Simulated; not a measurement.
A simulated pattern of a form of SrTe. Kinematic powder pattern with Cu Kα radiation (1.5418 Å), neutral-atom form factors and the Lorentz–polarisation factor, no thermal motion; peaks from 8° to 90° over 1 % of the strongest.

```csv
2θ (°),d (Å),I (%)
22.93,3.879,5.4
26.53,3.359,100
37.88,2.375,77
44.74,2.026,2.7
46.84,1.940,28
54.64,1.680,13
60.02,1.541,1.1
61.75,1.502,36
68.41,1.371,27
80.95,1.188,8.4
87.02,1.120,18
```

The cell is a computed one, relaxed with DFT PBE, scalar-relativistic, plane waves, PAW, from a structure search; it needn't be the ground state.

Problem. Which cell and structure give it?

Solution. Space group Fm-3m (No. 225), cubic, a = 6.719 Å. Around Sr lie 6 Te at 3.36 Å; Te has 6 Sr at 3.36 Å.

```cif
data_structure
_symmetry_space_group_name_H-M 'Fm-3m'
_symmetry_Int_Tables_number 225
_cell_length_a 6.7185
_cell_length_b 6.7185
_cell_length_c 6.7185
_cell_angle_alpha 90.000
_cell_angle_beta 90.000
_cell_angle_gamma 90.000
_cell_volume 303.26
loop_
_atom_site_label
_atom_site_type_symbol
_atom_site_symmetry_multiplicity
_atom_site_Wyckoff_symbol
_atom_site_fract_x
_atom_site_fract_y
_atom_site_fract_z
_atom_site_occupancy
Sr1 Sr 4 a 0.00000 0.00000 0.00000 1
Te1 Te 4 b 0.50000 0.00000 0.00000 1
```

This is the computed cell; others can give like lines.

Run time: one of the runs behind this, the PBE cell relaxation (2 atoms in its input), took 3.8 s on one thread of Intel Xeon 6975P-C (Granite Rapids), with a peak memory of 0.41 GiB. The command was `dft run input.yaml --threads 1 --pin off --max-ram 2560MiB --backend cpu --events-out ev --progress --plain --runs-dir out`. The host was shared, so the time is rough. The program was a development build.
